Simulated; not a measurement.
An input and the part of its output that reports the observables at the nuclei.

The cell is a COD entry, relaxed with PBE at fixed cell and then changed (volume scaled by 0.94, ions relaxed).

```yaml
crystal:
  lattice:
    - [0.0, 2.8407997153, 2.8407997153]
    - [2.8407997153, 0.0, 2.8407997153]
    - [2.8407997153, 2.8407997153, 0.0]
  atoms:
    - { symbol: Sn, position: [0.5, 0.5, 0.5] }
    - { symbol: S, position: [0.0, 0.0, 0.0] }
kpoints:
  mp_grid: { grid: [13, 13, 13] }
scf:
  occupations: { method: fermi_dirac, width: 0.02 }
hamiltonian:
  xc: pbe
  pseudopotentials: { kind: paw }
output:
  forces: true
  stress: true
  populations: true
  efg:
    quadrupole_moments_barn: { Sn: -0.132, S: -0.0694 }
    contact_densities: true
relax:
  f_tol: 0.02
  max_steps: 60
```

The quadrupole moment typed for Sn is that of the 23.9 keV Mössbauer state of ¹¹⁹Sn; the ground state has I = 1/2 and no quadrupole moment.

```sh
dft run input.yaml --threads 1 --pin off --max-ram 3072MiB --backend cpu --events-out ev --progress --plain --runs-dir out
```

The run relaxes the ions first, and the block belongs to the relaxed positions.

Of the output, the block on the nuclei alone is shown; the set-up, the SCF iterations, energies, forces and stress are cut. One atom of each set with nearly equal values is shown.

```
--- PAW observables at the nuclei: V_zz in 10²¹ V/m², potentials from the cell's mean, atoms counted from 1 ---
  atom   1  Sn V_zz =    -0.000000   η = 0.0000   by run symmetry: forbidden   C_q = +0.0000 MHz
            electrostatic potential = -8172.389253 V   contact ρ = 1236490.485281 e/Å³
  atom   2  S  V_zz =    +0.000000   η = 0.0000   by run symmetry: forbidden   C_q = -0.0000 MHz
            electrostatic potential = -1636.097669 V   contact ρ = 19772.029369 e/Å³
```

The relaxation (1 step) took 4.5 s of wall time (4.4 s of CPU time) and 0.47 GiB at its peak, on 1 thread of Intel Xeon Platinum 8488C (Sapphire Rapids) (x86_64; 16 cores open to the job, memory cap 3.0 GiB, no GPU), a shared host with a load of 0.3 a core.

At this changed cell the PBE pressure is 6 GPa.
